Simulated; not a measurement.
# Na started in the widest void in zincblende BeSe, 65 atoms, charge +1

All numbers come from an electronic-structure code (PAW, plane waves, no spin–orbit coupling) at the single k point (¼, ¼, ¼) without its symmetry partners. The atoms were relaxed with PBEsol in a fixed cell; other functionals are single points on those atoms unless said otherwise. The valence top and gap of the host come from its small cell on a dense mesh, with the band extrema sought between the mesh points, lined up by the mean potential, PBEsol gap 2.47 eV, HSE06 gap 3.44 eV. The charge correction uses an assumed dielectric constant of 7.

Cell: a = 10.258 Å, b = 10.258 Å, c = 10.258 Å, α = 90.00°, β = 90.00°, γ = 90.00°.

Nearest atoms after relaxation, from the placed atom (for vacancies from the middle of the vacant sites): Be at 2.40 Å, Be at 2.40 Å, Be at 2.40 Å, Be at 2.41 Å, Se at 2.63 Å, Se at 2.63 Å, Se at 2.63 Å, Se at 2.64 Å.

Chemical potentials μ are those of reference phases of the elements at zero temperature by the same functional (the usual solids, diamond for C, grey Sn, and the molecules H2, N2, O2, F2, Cl2, Br2 and S8).

| functional | E(defect) − E(host) − Σ nμ + q·E_VBM (eV) | monopole (eV) | alignment (eV) | formation energy at E_F = VBM (eV) | moment (μB) | wall time, shared host |
| --- | --- | --- | --- | --- | --- | --- |
| PBEsol | 0.01 | 0.28 | 0.04 | 0.33 | 0 (no spin) | 44 s on 8 threads of Platinum 8375C (relaxation) |
| HSE06 | -0.36 | 0.28 | 0.05 | -0.03 | 0 (no spin) | 3.8 min on 8 threads of Platinum 8375C |

(1) How does the monopole term follow by hand for this cubic cell?

HSE06 one-electron levels near the gap (the ten most localised at most), from the host's valence top, not corrected for the charge's images:

| level (eV) | spin | filling | atoms sharing it | element of the atom with most weight |
| --- | --- | --- | --- | --- |
| -0.17 | both | 2.00 | 50.8 | spread |
| -0.17 | both | 2.00 | 50.8 | spread |

All elements are taken at their own reference at once; growth conditions shift these energies, within the limits that competing phases set.

One k point and a cell of this size can leave errors of several tenths of an eV in such numbers.

## Answers

(1) q²·α·e²/(4πε₀)/(2εL) with the Madelung constant α = 2.837 and e²/4πε₀ = 14.40 eV·Å: 1 × 2.837 × 14.40 / (2 × 7 × 10.258) = 0.28 eV.
